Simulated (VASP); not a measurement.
# CuI: electric field gradients, 5 variants

CuI, P-3m1 (no. 164), 4 atoms in the cell. PBE, electric field gradients; PAW potentials I, Cu (PBE set).

| Cell | Vzz of Cu (V/Å²) | Vzz of I (V/Å²) | Time (s) |
|---|---|---|---|
| strain = -0.02 | -4.41 | 161.76 | 21 |
| strain = -0.01 | -2.09 | 173.43 | 24 |
| as given | 0.08 | 184.56 | 19 |
| strain = 0.01 | 2.09 | 195.20 | 22 |
| strain = 0.02 | 3.97 | 205.38 | 20 |

Limits: this is another structure than the stable one of the compound; the strain is along z alone, with the lattice in the plane and the fractional coordinates held.

## Input of the first row

INCAR:
```
GGA = PE
PREC = Accurate
ENCUT = 450
EDIFF = 1E-7
LREAL = False
LASPH = True
ALGO = Normal
NELM = 120
LWAVE = False
LCHARG = False
ISMEAR = 0
SIGMA = 0.02
KPAR = 4
LEFG = True
QUAD_EFG = -696 -220
```

KPOINTS:
```
k-points
0
Gamma
  7 7 4
```

POSCAR:
```
CuI
1.0
    4.1286179350      0.0000000000      0.0000000000
   -2.0643089675      3.5754880142      0.0000000000
    0.0000000000      0.0000000000      7.3285439205
I Cu
2 2
Direct
    0.6666666667      0.3333333333      0.2452517500
    0.3333333333      0.6666666667      0.7547482500
    0.3333333333      0.6666666667      0.4100475600
    0.6666666667      0.3333333333      0.5899524400
```

Commands:
```
cat potpaw_PBE.64/I/POTCAR potpaw_PBE.64/Cu/POTCAR > POTCAR
mpirun -np 4 vasp_std > vasp.out
```

VASP 6.6.1 took 21 s on 4 cores (AMD EPYC 9R14 (Zen 4)), a shared host.
